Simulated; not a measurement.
Level of theory: DFT PBE, scalar-relativistic, plane waves, PAW. Settings: cutoff 420 eV, Γ-centred meshes spaced at most about 0.3 Å⁻¹, and about 0.25 Å⁻¹ or finer for metals (2π included), Gaussian smearing. No spin polarisation.

These are static total energies at zero pressure.

Two forms of Zr3PdSe4 were relaxed alike.

A. Space group P6_3/mmc (No. 194), hexagonal, a = 7.221 Å, c = 7.173 Å. Around Zr lie 6 Se at 2.75 Å; Pd has 6 Se at 2.76 Å; Se on a site of symmetry -6m2 is surrounded by 6 Zr at 2.75 Å; Se on a site of symmetry mm2 is surrounded by 4 Zr at 2.75 Å and 2 Pd at 2.76 Å.

B. Space group P-6m2 (No. 187), hexagonal, a = 7.163 Å, c = 3.651 Å. Zr is surrounded by 6 Se at 2.72–2.85 Å; around Pd lie 6 Se at 2.75 Å; Se on a site of symmetry mm2 has 4 Zr at 2.72 Å and 2 Pd at 2.75 Å; around Se on a site of symmetry -6m2 lie 6 Zr at 2.85 Å.

Question: Which is lower in energy, and by how much?

Answer: B is lower, by 33 meV/atom. A has space group P6_3/mmc (No. 194), 20.2 Å³/atom and no gap on its mesh; B has Zr and Pd ordered on tungsten carbide sites, space group P-6m2 (No. 187), 20.3 Å³/atom and no gap. Both come from invented guesses.

Cells relaxed within their symmetry can be saddle points.
